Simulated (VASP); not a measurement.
# SiC in VASP: single point with PBE+D4

Aim: the single point of SiC with PBE+D4.

Everything below comes from runs of VASP 6.6.1. Logs are shortened: lines on timing, memory, paths and dates and some standing lists are left out, and cuts for length are marked.

## Step 1: Starting point

The cell holds a slab with vacuum, 8 atoms: a = 6.257 Å, b = 6.257 Å, c = 21.080 Å, α = 90.00°, β = 90.00°, γ = 120.00°.

The cell was built by a generator and needn't be a form met in nature.

## Step 2: Single point, PBE+D4

Input file INCAR:

```
PREC = Accurate
ENCUT = 520
EDIFF = 1E-6
ISMEAR = 0
SIGMA = 0.04
LREAL = False
LASPH = True
NELM = 100
ALGO = Fast
ISIF = 2
LWAVE = False
LCHARG = False
LDIPOL = True
IDIPOL = 3
DIPOL = 0.5 0.5 0.647
GGA = PE
IVDW = 13
NBANDS = 26
```

Input file KPOINTS:

```
Automatic mesh
0
Gamma
  6 6 1
```

Input file POSCAR:

```
SiC
1.0
    0.0000000000      6.2572775965      0.0000000000
   -5.4189613843     -3.1286387983      0.0000000000
    0.0000000000      0.0000000000     21.0800000000
Si C
4 4
Direct
    0.4166670000      0.3333330000      0.6455670381
    0.4176024407      0.8338734865      0.6467030481
    0.9169392435      0.3332620445      0.6470872877
    0.9172132259      0.8332960049      0.6467505470
    0.5837043029      0.1673149488      0.6471000467
    0.5839227826      0.6668383513      0.6464483248
    0.0830473804      0.1662080226      0.6472225102
    0.0844175835      0.6667591210      0.6482813796
```

Potentials or basis: VASP PAW PBE potentials, release 64 (Si, C).

The run is started by

```bash
$ cat potpaw_PBE.64/Si/POTCAR potpaw_PBE.64/C/POTCAR > POTCAR
$ mpirun -np 1 vasp_std > vasp.out
```

OUTCAR:

```text
PREC = Accurate
   ENCUT = 520
   EDIFF = 1E-6
   ISMEAR = 0
   LREAL = False
   LASPH = True
   NELM = 100
   ISIF = 2
   GGA = PE
   IVDW = 13

 ion  position               nearest neighbor table
   1  0.417  0.333  0.646-   5 1.81   6 1.81   7 1.81   3 3.13   4 3.13   2 3.13   2 3.13   4 3.13
                             3 3.13
   2  0.418  0.834  0.647-   8 1.81   6 1.81   5 1.81   3 3.12   4 3.13   1 3.13   1 3.13   4 3.13
                             3 3.13
   3  0.917  0.333  0.647-   7 1.81   5 1.81   8 1.81   2 3.12   1 3.13   4 3.13   4 3.13   1 3.13
                             2 3.13
   4  0.917  0.833  0.647-   7 1.80   6 1.81   8 1.81   1 3.13   3 3.13   2 3.13   2 3.13   3 3.13
                             1 3.13
   5  0.584  0.167  0.647-   1 1.81   3 1.81   2 1.81
   6  0.584  0.667  0.646-   4 1.81   2 1.81   1 1.81
   7  0.083  0.166  0.647-   4 1.80   3 1.81   1 1.81
   8  0.084  0.667  0.648-   2 1.81   3 1.81   4 1.81

  LATTYP: Found a hexagonal cell.
 ALAT       =     6.2572775965
 C/A-ratio  =     3.3688772273

  Lattice vectors:

 A1 = (   0.0000000000,   6.2572775965,   0.0000000000)
 A2 = (  -5.4189613843,  -3.1286387983,   0.0000000000)
 A3 = (   0.0000000000,   0.0000000000,  21.0800000000)

Analysis of symmetry for initial positions (statically):
=====================================================================
 Subroutine PRICEL returns:
 Original cell was already a primitive cell.

 Routine SETGRP: Setting up the symmetry group for a
 hexagonal supercell.

 Subroutine GETGRP returns: Found  1 space group operations
 (whereof  1 operations were pure point group operations)
 out of a pool of 24 trial point group operations.

The static configuration has the point symmetry C_1 .

Analysis of symmetry for dynamics (positions and initial velocities):
=====================================================================
 Subroutine PRICEL returns:
 Original cell was already a primitive cell.

 Routine SETGRP: Setting up the symmetry group for a
 hexagonal supercell.

 Subroutine GETGRP returns: Found  1 space group operations
 (whereof  1 operations were pure point group operations)
 out of a pool of 24 trial point group operations.

The dynamic configuration has the point symmetry C_1 .

 Subroutine INISYM returns: Found  1 space group operations
 (whereof  1 operations are pure point group operations),
 and found     1 'primitive' translations

----------------------------------------------------------------------------------------

                                     Primitive cell

  volume of cell :     714.7795

  direct lattice vectors                    reciprocal lattice vectors
     0.000000000  6.257277596  0.000000000    -0.092268604  0.159813910  0.000000000
    -5.418961384 -3.128638798  0.000000000    -0.184537207  0.000000000  0.000000000
     0.000000000  0.000000000 21.080000000     0.000000000  0.000000000  0.047438330

  length of vectors
     6.257277596  6.257277620 21.080000000     0.184537208  0.184537207  0.047438330

  position of ions in fractional coordinates (direct lattice)
     0.416667000  0.333333000  0.645567038
     0.417602441  0.833873487  0.646703048
     0.916939244  0.333262045  0.647087288
     0.917213226  0.833296005  0.646750547
     0.583704303  0.167314949  0.647100047
     0.583922783  0.666838351  0.646448325
     0.083047380  0.166208023  0.647222510
     0.084417583  0.666759121  0.648281380

  ion indices of the primitive-cell ions
   primitive index   ion index
                 1           1
                 2           2
                 3           3
                 4           4
                 5           5
                 6           6
                 7           7
                 8           8

----------------------------------------------------------------------------------------

 KPOINTS: Automatic mesh

Automatic generation of k-mesh.
 Grid dimensions read from file:
 generate k-points for:    6    6    1

 Generating k-lattice:

  Cartesian coordinates                     Fractional coordinates (reciprocal lattice)
    -0.015378101  0.026635652  0.000000000     0.166666667  0.000000000  0.000000000
    -0.030756201  0.000000000  0.000000000     0.000000000  0.166666667  0.000000000
     0.000000000  0.000000000  0.047438330     0.000000000  0.000000000  1.000000000

  Length of vectors
     0.030756201  0.030756201  0.047438330

  Shift w.r.t. Gamma in fractional coordinates (k-lattice)
     0.000000000  0.000000000  0.000000000

 Subroutine IBZKPT returns following result:
 ===========================================

 Found     20 irreducible k-points:

 Following reciprocal coordinates:
            Coordinates               Weight
  0.000000  0.000000  0.000000      1.000000
  0.166667  0.000000  0.000000      2.000000
  0.000000  0.166667  0.000000      2.000000
 -0.166667  0.166667  0.000000      2.000000
  0.333333  0.000000  0.000000      2.000000
  0.000000  0.333333  0.000000      2.000000
[... 12 lines left out ...]
  0.500000 -0.166667  0.000000      2.000000
  0.333333  0.333333  0.000000      2.000000
   k-points           NKPTS =     20   k-points in BZ     NKDIM =     20   number of bands    NBANDS=     26
   number of dos      NEDOS =    301   number of ions     NIONS =      8
   total plane-waves  NPLWV = 368640
   dimension x,y,z NGX =    48 NGY =   48 NGZ =  160
   dimension x,y,z NGXF=    96 NGYF=   96 NGZF=  320
   ions per type =               4   4
   NGX,Y,Z   is equivalent  to a cutoff of  12.75, 12.75, 12.62 a.u.
   NGXF,Y,Z  is equivalent  to a cutoff of  25.51, 25.51, 25.24 a.u.
 SYSTEM =  unknown system
   PREC   = accura    normal or accurate (medium, high low for compatibility)
   ISTART =      0    job   : 0-new  1-cont  2-samecut
   ICHARG =      2    charge: 1-file 2-atom 10-const
   ISPIN  =      1    spin polarized calculation?
   LNONCOLLINEAR =      F non collinear calculations
   LSORBIT =      F    spin-orbit coupling
   LASPH  =      T    aspherical Exc in radial PAW
   ENCUT  =  520.0 eV  38.22 Ry    6.18 a.u.  11.63 11.63 39.19*2*pi/ulx,y,z
   NELM   =    100;   NELMIN=  2; NELMDL= -5     # of ELM steps
   EDIFF  = 0.1E-05   stopping-criterion for ELM
   LREAL  =      F    real-space projection
   EDIFFG = 0.1E-04   stopping-criterion for IOM
   NSW    =      0    number of steps for IOM
   IBRION =     -1    ionic relax: 0-MD 1-quasi-New 2-CG
   NFREE  =      0    steps in history (QN), initial steepest desc. (CG)
   ISIF   =      2    stress and relaxation
   ISYM   =      2    0-nonsym 1-usesym 2-fastsym
   POTIM  = 0.5000    time-step for ionic-motion
   TEBEG  =    0.0;   TEEND  =   0.0 temperature during run
   PSTRESS=    0.0 pullay stress
   NELECT =      32.0000    total number of electrons
   NUPDOWN=      -1.0000    fix difference up-down
   EMIN   =  10.00;   EMAX   =-10.00  energy-range for DOS
   EFERMI =   0.00;   METHOD = LEGACY
   ISMEAR =     0;   SIGMA  =   0.04  broadening in eV -4-tet -1-fermi 0-gaus
   EFERMI_NEDOS =   21; number of points for ismear=-14 and -15
   IALGO  =     68    algorithm
   IMIX   =      4    mixing-type and parameters
     AMIX     =   0.40;   BMIX     =  1.00
     AMIX_MAG =   1.60;   BMIX_MAG =  1.00
  volume/ion in A,a.u.               =      89.35       602.95
  Fermi-wavevector in a.u.,A,eV,Ry     =   0.581301  1.098499  4.597550  0.337910
  Thomas-Fermi vector in A             =   1.625752
   LORBIT       =      0    0 simple, 1 ext, 2 COOP (PROOUT), +10 PAW based schemes
   GGA     = PE    functional components
   LHFCALC =     F    Hartree Fock is set to
   AEXX    =    0.0000 exact exchange contribution
   IVDW    =    13    specifies the selected vdW correction
   LEPSILON=     F    determine dielectric tensor
   LRPA    =     F    only Hartree local field effects (RPA)
 non-spin polarized calculation
 RMM-DIIS sequential band-by-band and
 Gauss-broadening in eV      SIGMA  =   0.04
  energy-cutoff  :      520.00
  volume of cell :      714.78
 maximum number of plane-waves:     19268
 NGX is ok and might be reduce to    48
   NGX = 23   NGY = 23   NGZ = 79

 dipolmoment           0.000000      0.000000     -0.000000 electrons x Angstroem

 number of electron      32.0000002 magnetization

 dipolmoment           0.000000      0.000000      0.014137 electrons x Angstroem

 Free energy of the ion-electron system (eV)
  ---------------------------------------------------
  ext. energy  EPLUGINS =         0.00000000
  ---------------------------------------------------
  free energy    TOTEN  =       -56.15838454 eV

  energy without entropy =      -56.15838454  energy(sigma->0) =      -56.15838454

 E-fermi :  -3.2682     XC(G=0):  -2.0809

 val. band max:       -3.4963668979   @ k =   0.3333   0.3333   0.0000
 cond. band min:      -1.0497363285   @ k =   0.3333   0.3333   0.0000
 fundamental gap:      2.4466305694
 Fermi energy:        -3.2681773100

 k-point     1 :       0.0000    0.0000    0.0000
  band No.  band energies     occupation
      1     -17.0582      2.00000
      2     -14.2010      2.00000
      3     -14.1959      2.00000
      4     -14.1884      2.00000
      5     -11.3294      2.00000
      6     -11.3242      2.00000
[... 18 lines left out ...]
     25       1.5055      0.00000
     26       3.7864      0.00000

 k-point     2 :       0.1667    0.0000    0.0000
  band No.  band energies     occupation
      1     -16.9468      2.00000
      2     -14.6139      2.00000
      3     -14.2560      2.00000
      4     -14.2511      2.00000
      5     -11.1036      2.00000
      6     -11.0983      2.00000
[... 18 lines left out ...]
     25       1.6537      0.00000
[... 492 lines left out ...]
     25       2.3992      0.00000
     26       3.0739      0.00000

 k-point    20 :       0.3333    0.3333    0.0000
  band No.  band energies     occupation
      1     -15.7746      2.00000
      2     -15.7687      2.00000
      3     -15.7627      2.00000
      4     -13.6191      2.00000
      5     -10.7728      2.00000
      6      -9.0668      2.00000
[... 18 lines left out ...]
     25       2.8160      0.00000
     26       2.8172      0.00000

------------------------ aborting loop because EDIFF is reached ----------------------------------------

 vacuum level on the upper side and lower side of the slab       (xc-potential included)        -0.157        -0.231

  DFT-D4 for vdW energy calculation

  Edisp (eV):   -1.31382

  FORCE on cell =-STRESS in cart. coord.  units (eV):
  Direction    XX          YY          ZZ          XY          YZ          ZX
  --------------------------------------------------------------------------------------
  -------------------------------------------------------------------------------------
  Total      -2.28470    -2.29306    -0.04243     0.00226    -0.00077    -0.00018
  in kB      -5.12115    -5.13988    -0.09512     0.00507    -0.00172    -0.00041
  external pressure =       -3.45 kB  Pullay stress =        0.00 kB

 VOLUME and BASIS-vectors are now :
 -----------------------------------------------------------------------------
  energy-cutoff  :      520.00
  volume of cell :      714.78
      direct lattice vectors                 reciprocal lattice vectors
     0.000000000  6.257277596  0.000000000    -0.092268604  0.159813910  0.000000000
    -5.418961384 -3.128638798  0.000000000    -0.184537207  0.000000000  0.000000000
     0.000000000  0.000000000 21.080000000     0.000000000  0.000000000  0.047438330

 POSITION                                       TOTAL-FORCE (eV/Angst)
 -----------------------------------------------------------------------------------
     -1.80632      1.56432     13.60855        -0.026555     -0.023260      0.198615
     -4.51873      0.00417     13.63250         0.017889     -0.008731      0.064312
     -1.80593      4.69489     13.64060        -0.051415     -0.003001      0.034328
     -4.51560      3.13218     13.63350         0.061129      0.032768      0.062182
     -0.90667      3.12893     13.64087         0.044201      0.021650     -0.086448
     -3.61357      1.56747     13.62713         0.017604     -0.010205     -0.055493
     -0.90067     -0.00035     13.64345        -0.060623      0.056799     -0.093609
     -3.61314     -1.55782     13.66577        -0.002229     -0.066019     -0.123887
 -----------------------------------------------------------------------------------
    total drift:                                0.000029     -0.000080      0.000000

  FREE ENERGIE OF THE ION-ELECTRON SYSTEM (eV)
  ---------------------------------------------------
  free  energy   TOTEN  =       -57.4722049005 eV

  energy  without entropy=      -57.4722049005  energy(sigma->0) =      -57.47220490

 vacuum level on the upper side and lower side of the slab         1.401         1.324
```

It took 7.3 min on 1 thread of AMD EPYC 9R45 (Zen 5), shared host; peak memory 0.89 GiB.

What came out:

| Item | Value |
| --- | --- |
| Free energy | -57.4722 eV |
| Largest force | 0.202 eV/Å |
| Band gap on the k mesh | 2.45 eV |
| Dispersion energy per atom | -0.164 eV |

Forces in eV/Å, atoms in the order of the input:
```
Si  -0.027 -0.023  0.199
Si   0.018 -0.009  0.064
Si  -0.051 -0.003  0.034
Si   0.061  0.033  0.062
C    0.044  0.022 -0.086
C    0.018 -0.010 -0.055
C   -0.061  0.057 -0.094
C   -0.002 -0.066 -0.124
```

Levels at points of the mesh, in eV from the valence-band top:
```tsv
k point	band 14	band 15	band 16	band 17	band 18	band 19
(0.00, 0.00, 0.00)	-0.69	-0.69	-0.68	2.46	2.47	2.48
(0.50, 0.00, 0.00)	-2.23	-0.88	-0.88	3.28	3.30	4.03
(0.00, 0.50, 0.00)	-2.22	-0.88	-0.87	3.28	3.30	4.03
(0.50, 0.50, 0.00)	-2.23	-0.88	-0.88	3.28	3.30	4.03
```
